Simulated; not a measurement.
Input

```yaml
crystal:
  lattice:
    - [-2.6464399322, 2.437313206, 1.4357769221]
    - [2.437313206, -2.6464399322, 1.4357769221]
    - [3.0433253115, 3.0433253115, -1.8187929043]
  atoms:
    - { symbol: Ga, position: [0.990128798, 0.009871202, 0.0] }
    - { symbol: Ga, position: [0.759871202, 0.240128798, 0.5] }
hamiltonian:
  xc: blyp
  pseudopotentials:
    kind: paw
    paw:
      Ga: "pseudopotentials/Ga.paw"
basis:
  ecutwfc: 420
  fft_grid_basis: typed
kpoints:
  mp_grid: { grid: [15, 15, 9], shift: [0, 0, 0] }
magnetization:
  spin_polarized: false
scf:
  occupations: { method: fermi_dirac, width: 0.1 }
  lower_state_search: "off"
output:
  stress: true
```

and its output:

```
Engine: dft, x86_64-unknown-linux-gnu
Pseudopotentials: kind: paw
Pseudopotential: Ga, paw, valence charge 13, recommended cutoff 420 eV (normal) 
Functional definition: BLYP
  parameter beta = 0.0042
  parameter a = 0.04918
  parameter b = 0.132
  parameter c = 0.2533
  parameter d = 0.349
  exchange = b88_x(beta = beta)
  correlation = lyp_c(a = a, b = b, c = c, d = d)
Crystal: 2 atoms, lattice volume = 42.494 Å³
Basis set: ecut = 420 eV, 823 PW (Γ), exchange–correlation on 54×54×64 points (8 copies of the dense FFT grid, shifted against one another)
Bands: 17, of which v1, the nominal top of the filled ones, is band 13 counted from 1 (12 counted from 0)
Symmetry: 4 space group operations
Space group: C2/c (ITA 15), of the structure as read, at distance tolerance 3.5e-5 Å
k-points: 544 of 2025
Non-local potential: Ga, projectors of the file, l = 0: 2, l = 1: 2, l = 2: 3, l = 3: 1
PAW form: soft (Blöchl's): semilocal exchange-correlation on the pseudo side does not see the compensation charge
PAW frozen core: Ga, regenerated for the run's functional, and the local potential with it (the file was generated under x = pbe(κ = 0.804, μ = 0.2195149727645171), c = pbe(β = 0.06672455060314922))
PAW one-centre angular grid: Ga, 590 points (default); XC on 64 Gauss nodes
Initial density: superposition of atomic densities (neutral atoms: chi_scale 0, normalization atom), corrected by the library's trained network
Initial wavefunctions: pseudopotential atomic-orbital guess
Functional: x = b88, c = lyp
SCF iter   1: F=—  HF=-7585.614755 eV  |F-HF|=—  |Δ(HF+E_count)|=         —  Δρ=8.67e-3  dr2=2.04e-2  ethr=1.77e-3  ⟨swp⟩=5.1  Hψ=41461  notcnv=0
SCF iter   2: F=—  HF=-7585.611546 eV  |F-HF|=—  |Δ(HF+E_count)|=   3.21e-3  Δρ=5.31e-3  dr2=9.63e-3  ethr=7.85e-5  ⟨swp⟩=1.0  Hψ=13611  notcnv=0
SCF iter   3: F=—  HF=-7585.610385 eV  |F-HF|=—  |Δ(HF+E_count)|=   1.16e-3  Δρ=7.47e-4  dr2=3.08e-4  ethr=3.70e-5  ⟨swp⟩=1.9  Hψ=10210  notcnv=0
SCF iter   4: F=—  HF=-7585.610385 eV  |F-HF|=—  |Δ(HF+E_count)|=   3.07e-7  Δρ=5.95e-4  dr2=1.10e-4  ethr=1.18e-6  ⟨swp⟩=2.0  Hψ=15684  notcnv=0
SCF iter   5: F=—  HF=-7585.610401 eV  |F-HF|=—  |Δ(HF+E_count)|=   1.56e-5  Δρ=1.95e-4  dr2=9.79e-6  ethr=4.21e-7  ⟨swp⟩=2.0  Hψ=16347  notcnv=0
SCF iter   6: F=—  HF=-7585.610402 eV  |F-HF|=—  |Δ(HF+E_count)|=   7.88e-7  Δρ=6.12e-5  dr2=1.53e-6  ethr=3.77e-8  ⟨swp⟩=2.0  Hψ=16064  notcnv=0
SCF iter   7: F=-7585.610403 eV  HF=-7585.610403 eV  |F-HF|=2.45e-8  |Δ(HF+E_count)|=   1.16e-6  Δρ=1.30e-5  dr2=7.64e-8  ethr=3.85e-10  ⟨swp⟩=3.0  Hψ=35682  notcnv=0
SCF 1 converged in 7 iterations: F = -7585.610403 eV  dr2 = 7.64e-8
SCF converged after 7 iterations
Free energy (F): -7585.610403 eV
Harris-Foulkes:  -7585.610403 eV  (|F-HF|=2.45e-8)
Internal energy: -7585.582754 eV  (E = F + TS)
E sigma→0 (E₀):  -7585.596578 eV
Entropy (-TS):   -0.027649 eV (-13.824 meV/atom)
Fermi energy:    8.561696 eV
--- Per-component energies (eV) ---
  E_band       = -100.427759
  E_kinetic    = 229.403790
  E_local      = -3770.474997  (includes V_loc(G=0)·N_el)
  E_nonlocal   = 833.244448
  E_hartree    = 1762.613522
  E_xc         = -136.788276
  E_vxc        = -113.040687  (∫ρ·V_xc dr)
  E_paw        = -3990.371436  (= ΣΔE_a)
  E_vpaw       = -804.787880  (= ΣTr[D̂ρ^β])
  E_aug_tail   = -0.000258  (compensation charges beyond the density's cutoff)
  E_ewald      = -2513.241819
  E_core_change = 0.032272  (= ΣΔE_core)
  E_smearing   = -0.027649  (= −TS)
  E_closure    = -0.000000  (closes the sum)
  Σ components = -7585.610403   (vs F -7585.610403, Δ=0.00e0)
--- Stress (GPa, compression-positive) ---
        1.532432       0.081039      -0.014099
        0.081039       1.532432      -0.014099
       -0.014099      -0.014099       1.010290
  P = ⅓ Tr σ = 1.3584 GPa (13.584 kbar)
```

Timing: the BLYP equation of state behind this (2 atoms in its input) took 8.7 s of wall time on 2 threads of Intel Xeon Platinum 8488C (Sapphire Rapids). The host was shared, so the time is rough. The program was a development build.
